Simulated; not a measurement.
All numbers below come from DFT PBE, scalar-relativistic, plane waves, PAW. All cells share a 420 eV cutoff and Γ-centred k meshes spaced at most about 0.3 Å⁻¹ (about 0.25 or finer for metals, 2π included). Cells run with spin keep no moment; the others have no spin polarisation.

All energies are static (0 K, no zero-point motion).

Two relaxed structures of Te₃WCl₂:

A.

Space group P4/mmm (No. 123). a = 5.783 Å, b = 5.783 Å, c = 8.571 Å, α = 90.00°, β = 90.00°, γ = 90.00°
```
atom  site  symmetry       x       y       z
  Te    2e      mmm.  0.5000  0.0000  0.5000
  Te    1d     4/mmm  0.5000  0.5000  0.5000
   W    1b     4/mmm  0.0000  0.0000  0.5000
  Cl    2g       4mm  0.0000  0.0000  0.7673
```

B.

Space group R-3m:H (No. 166). a = 7.242 Å, b = 7.242 Å, c = 10.445 Å, α = 90.00°, β = 90.00°, γ = 120.00°
```
atom  site  symmetry       x       y       z
  Te    9d      .2/m  0.1667  0.3333  0.8333
   W    3a       -3m  0.0000  0.0000  0.0000
  Cl    6c        3m  0.3333  0.6667  0.3109
```

Question: Which would you expect to be lower, and how large is the difference?

Answer: A is lower, by 256 meV/atom. A has space group P4/mmm (No. 123), 47.8 Å³/atom and no gap on its mesh; B has space group R-3m (No. 166), 26.4 Å³/atom and no gap. Counting Cl or Te atoms around W (for each partner element, those within 1.25 times its shortest distance or 1.15 times the sum of covalent radii, where it is the nearest in units of that sum or under 1.3), A and B both have W 6. A holds Te–Te nets (shortest 2.89 Å); in B the shortest Te–Te distance is 3.62 Å. Both come from invented guesses.

Weakly bound directions are ill-defined at this level, which has no dispersion term (P4/mmm), and this can change margins and order among such cells. Spin–orbit coupling, which can matter for Te and W, is left out. Cells relaxed within their symmetry can be saddle points.
